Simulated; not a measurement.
GaAs, 4H polytype: a relaxation of cell and atoms (r2SCAN). The starting cell comes from a relaxation with PBE.

input.yaml:
```yaml
crystal:
  lattice:
    - [4.0547401761, 0.0, 0.0]
    - [-2.0273700881, 3.5115079983, 0.0]
    - [0.0, 0.0, 13.3064319009]
  atoms:
    - { symbol: Ga, position: [0.0, 0.0, 0.000378207] }
    - { symbol: Ga, position: [0.3333333333, 0.6666666667, 0.2498528457] }
    - { symbol: Ga, position: [0.0, 0.0, 0.500378207] }
    - { symbol: Ga, position: [0.6666666667, 0.3333333333, 0.7498528457] }
    - { symbol: As, position: [0.0, 0.0, 0.1869888974] }
    - { symbol: As, position: [0.3333333333, 0.6666666667, 0.4377800498] }
    - { symbol: As, position: [0.0, 0.0, 0.6869888974] }
    - { symbol: As, position: [0.6666666667, 0.3333333333, 0.9377800498] }
kpoints:
  mp_grid: { grid: [6, 6, 2] }
hamiltonian:
  xc: r2scan
scf:
  occupations: { method: fermi_dirac, width: 0.02 }
relax:
  f_tol: 0.005
  cell: {}
```

Command: `dft run input.yaml --threads 2 --pin off --max-ram 20275MiB --backend cpu --events-out ev --progress --plain --runs-dir out`. It took 44 s on 2 threads of AMD EPYC 7R13 Processor (Zen 3) (shared host), load about 1.9 per core; peak host memory 1 GiB.

Abridged output:
```
Pseudopotential: Ga, paw, valence charge 13, recommended cutoff 500 eV (meta_gga)
Pseudopotential: As, paw, valence charge 15, recommended cutoff 500 eV (meta_gga)
Functional definition: r2SCAN
Crystal: 8 atoms, lattice volume = 189.460 Å³
Basis set: ecut = 500 eV, 4843 PW (Γ)
Bands: 68, of which v1, the nominal top of the filled ones, is band 56 counted from 1 (55 counted from 0)
Symmetry: 12 space group operations
Space group: P63mc (ITA 186)
k-points: 14 of 72
relax step 1: F+E_penalty+E_count = -34622.87962778 eV  max|allowed force component| = 4.626e-3 eV/Å  Δτ_max = 0.0000 Å  P = -2.688 GPa  Ω = 189.460 Å³
relax step 2: F+E_penalty+E_count = -34622.94711512 eV  max|allowed force component| = 1.408e-2 eV/Å  Δτ_max = 0.0018 Å  P = -0.038 GPa  Ω = 182.012 Å³
relax step 3: F+E_penalty+E_count = -34622.94717669 eV  max|allowed force component| = 8.027e-3 eV/Å  Δτ_max = 0.0020 Å  P = +0.006 GPa  Ω = 181.900 Å³
relax step 4: F+E_penalty+E_count = -34622.94720832 eV  max|allowed force component| = 2.253e-4 eV/Å  Δτ_max = 0.0008 Å  P = +0.001 GPa  Ω = 181.914 Å³
relax step 5: F+E_penalty+E_count = -34622.94558376 eV  max|allowed force component| = 2.240e-4 eV/Å  Δτ_max = 0.0000 Å  P = -0.007 GPa  Ω = 181.914 Å³  (SCF on a basis re-selected at this cell)
SCF converged after 6 iterations
Free energy (F): -34622.945584 eV
Fermi energy:    8.390641 eV
--- Stress (GPa, compression-positive) ---
       -0.007260       0.000000       0.000000
        0.000000      -0.007260       0.000000
        0.000000       0.000000      -0.006023
  P = ⅓ Tr σ = -0.0068 GPa (-0.068 kbar)
--- Relaxed structure (4 steps of the walk, 4 accepted, 1 SCFs on fresh bases) ---
  F+E_penalty+E_count = -34622.94558376 eV   max|allowed force component| = 2.240e-4 eV/Å
  cell:  # Å, volume = 181.9145 Å³
    - [4.001331, 0.000000, 0.000000]
    - [-2.000665, 3.465254, 0.000000]
    - [0.000000, 0.000000, 13.119816]
  atoms:
    - { symbol: Ga, position: [0.000000, 0.000000, 0.000362] }
    - { symbol: Ga, position: [0.333333, 0.666667, 0.249857] }
    - { symbol: Ga, position: [0.000000, 0.000000, 0.500362] }
    - { symbol: Ga, position: [0.666667, 0.333333, 0.749857] }
    - { symbol: As, position: [0.000000, 0.000000, 0.187027] }
    - { symbol: As, position: [0.333333, 0.666667, 0.437753] }
    - { symbol: As, position: [0.000000, 0.000000, 0.687027] }
    - { symbol: As, position: [0.666667, 0.333333, 0.937753] }
```

The walk took 4 steps, besides SCFs solved again on a fresh basis, and changed the volume by -4.0 %. The last SCF, on a fresh basis, lies 8.2 meV an atom below the first. At the end: space group P6_3mc (No. 186), hexagonal; conventional cell a = 4.001 Å, c = 13.120 Å, 22.74 Å³ an atom. Ga is surrounded by 4 As at 2.45 Å; Ga is surrounded by 4 As at 2.45–2.47 Å; As is surrounded by 4 Ga at 2.45 Å; As is surrounded by 4 Ga at 2.45–2.47 Å.

All values are calculated for a non-magnetic cell, which may be hypothetical.
